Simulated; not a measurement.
What DFT gives for YbAl₂Ni

```
Yb Ni Al
1.0
     5.42831    0.00000    0.00000
     1.66898   -3.64697    0.00000
     0.00000    0.00000   18.09133
Yb Ni Al
2 2 4
Direct
  0.14801 0.44313 0.23409
  0.91372 0.51261 0.04032
  0.57403 0.72844 0.23404
  0.42094 0.26926 0.04024
  0.67568 0.14087 0.31001
  0.31846 0.85771 0.11082
  0.26739 0.85391 0.35198
  0.70836 0.18385 0.15504
```

The numbers come from plane-wave PAW DFT: PBE, no spin polarisation, 420 eV, 4×5×1 Γ-centred k points, fermi-dirac occupations (width 0.1 eV). Nothing was relaxed.

Charges: Bader charges in e: Yb +1.08 to +1.18, Al -0.00 to +0.67, Ni -2.22 to -1.69. In the mean Yb gives up most and Ni takes most.
Formation energy: 0.02 eV an atom against the elements' usual phases (free molecules for gases, crystals otherwise, with no correction for O₂ or N₂), too near zero to call. Relaxing would lower it.
Electronic structure: It is a metal, with about 6.2 states/eV a cell as the mean within 0.25 eV of the Fermi level, mostly Al p (30 %), Yb f (25 %) and Yb d (18 %).
Forces: The largest is on Yb2: 1.62 eV/Å, components (-0.93, -1.15, -0.66). It makes 142° with the line to a nearest neighbour, Ni4 at 2.51 Å, pointing away from it.

Origin: a slab in vacuum, so it need not be a known compound. Caveats: the exchange-correlation potential is rough where the density is thin; no spin polarisation, so a magnetic state may lie lower; the k mesh is coarse if the cell is a metal; atoms or cell far from equilibrium; stress is the mean over slab and vacuum; f levels without a U or exact exchange are poorly placed.

Run time: the run behind this (8 atoms in its input) took 2.2 min on 2 threads (processor not recorded). The program was a development build.
